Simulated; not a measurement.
Structure relaxation of Al3GaN4

Level of theory: DFT PBE, scalar-relativistic, plane waves, PAW. Cutoff 420 eV, Γ-centred k mesh, Gaussian smearing, no spin polarisation in the final step.

Al3GaN4 was placed on the sites of a reported Sc3FeC4 cell (Immm, No. 71), with Ga in place of Fe, Al in place of Sc, N in place of C, at a guessed volume.

```
Al Ga N
1.0
    -1.63180    2.12242    5.85890
     1.63180   -2.12242    5.85890
     1.63180    2.12242   -5.85890
Al Ga N
3 1 4
Direct
  0.50000 0.00000 0.50000
  0.81111 0.81111 0.00000
  0.18889 0.18889 0.00000
  0.00000 0.50000 0.50000
  0.45980 0.62520 0.83460
  0.79060 0.62520 0.16540
  0.54020 0.37480 0.16540
  0.20940 0.37480 0.83460
```

Cell and atoms relax at zero pressure; the relaxation can't lower the symmetry of the start. After a coarse first stage the cell is made exact in the group found at 0.06 Å.

Formation energies are uncorrected and refer to the elements' standard structures at the same level (N₂ as a molecule).

Which crystal results?

It keeps Immm (No. 71), but not the shape of the type it started on. Conventional cell: a = 3.032 Å, b = 3.868 Å, c = 16.997 Å. Al on Wyckoff site d (1 atom of the primitive cell) has 4 Ga at 2.46 Å; around Al on Wyckoff site i (2 atoms of the primitive cell) lie 4 N at 1.97 Å and 2 N at 2.31 Å; around Ga lie 4 Al at 2.46 Å; around N lie 1 N at 1.36 Å.

```cif
data_structure
_symmetry_space_group_name_H-M 'Immm'
_symmetry_Int_Tables_number 71
_cell_length_a 3.0317
_cell_length_b 3.8676
_cell_length_c 16.9973
_cell_angle_alpha 90.000
_cell_angle_beta 90.000
_cell_angle_gamma 90.000
_cell_volume 199.30
loop_
_atom_site_label
_atom_site_type_symbol
_atom_site_symmetry_multiplicity
_atom_site_Wyckoff_symbol
_atom_site_fract_x
_atom_site_fract_y
_atom_site_fract_z
_atom_site_occupancy
Al1 Al 2 d 0.00000 0.50000 0.00000 1
Al2 Al 4 i 0.00000 0.00000 0.81180 1
Ga1 Ga 2 b 0.50000 0.00000 0.00000 1
N1 N 8 l 0.00000 0.82437 0.68190 1
```

What are its volume, energy, density and gap?

The volume per atom is 12.5 Å³. The density is 3.4 g/cm³, the energy over the elements is 0.09 eV/atom and the gap on the 16×16×16 mesh is 0 eV (a metal).

The final run used a 16×16×16 mesh on its 8-atom cell and 0.10 eV smearing. The k mesh leaves about 4 meV/atom of noise in metals. Weakly bound directions are ill-defined at this level, which has no dispersion term. A structure relaxed within its symmetry needn't be a true minimum. The steps took of the order of 23 core-minutes in all.